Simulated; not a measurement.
The calculation used an electronic-structure code, DFT PBE, scalar-relativistic, plane waves, PAW. Settings: cutoff 420 eV, Γ-centred meshes spaced at most about 0.3 Å⁻¹, and about 0.25 Å⁻¹ or finer for metals (2π included), Gaussian smearing. No spin polarisation.

These are static total energies at zero pressure.

Two forms of CaGe3N were relaxed alike.

A.

```yaml
crystal:
  lattice:
    - [4.49253, 0.00000, 0.00000]
    - [-0.87626, 4.41880, 0.00000]
    - [-0.90691, -0.52775, 5.23866]
  atoms:
    - { symbol: Ca, position: [0.86984, 0.81556, 0.73974] }
    - { symbol: Ge, position: [0.84666, 0.30336, 0.31574] }
    - { symbol: Ge, position: [0.38679, 0.42664, 0.99754] }
    - { symbol: Ge, position: [0.30077, 0.84261, 0.32559] }
    - { symbol: N, position: [0.09594, 0.11183, 0.12140] }
```

B.

```yaml
crystal:
  lattice:
    - [3.51737, 2.03075, 2.34486]
    - [-3.51737, 2.03075, 2.34486]
    - [0.00000, -4.06151, 2.34486]
  atoms:
    - { symbol: Ca, position: [0.00785, 0.00785, 0.00785] }
    - { symbol: Ge, position: [0.47096, 0.92750, 0.47096] }
    - { symbol: Ge, position: [0.47096, 0.47096, 0.92750] }
    - { symbol: Ge, position: [0.92750, 0.47096, 0.47096] }
    - { symbol: N, position: [0.68477, 0.68477, 0.68477] }
```

Question: Which is lower in energy, and by how much?

Answer: A is lower, by 18 meV/atom. A has space group P1 (No. 1), 20.8 Å³/atom and no gap on its mesh; B has space group R3m (No. 160), 20.1 Å³/atom and no gap. A holds Ge–Ge units of three or more atoms (shortest 2.61 Å); in B the shortest Ge–Ge distance is 3.12 Å. The lower one is the more open, so pressure narrows the difference. In A, Ca is surrounded by 1 N at 2.32 Å and 7 Ge at 3.09–3.34 Å; Ge on its first site is surrounded by 1 N at 1.93 Å, 1 Ge at 2.62 Å, 2 Ge at 2.84–2.90 Å, 2 Ca at 3.10–3.26 Å and 2 Ge at 3.18 Å; N is surrounded by 3 Ge at 1.93–1.96 Å and 1 Ca at 2.32 Å; 2 more sites not described. In B, Ca is surrounded by 1 N at 2.27 Å and 3 Ge at 2.97 Å; Ge is surrounded by 1 N at 1.90 Å and 1 Ca at 2.97 Å; N has 3 Ge at 1.90 Å and 1 Ca at 2.27 Å. Origin: A, invented, then shaken at random and relaxed again; B, invented. The lowest form computed isn't among them: it has space group Pm (No. 6), 20.1 Å³/atom and lies 92 meV/atom below the best shown.

For metals, differences of a few meV/atom aren't resolved. A magnetic state wasn't ruled out in cells without spin, among them P1, R3m. Cells relaxed within their symmetry can be saddle points. Some candidate types were left out of the draw beforehand, so a known form may be missing.
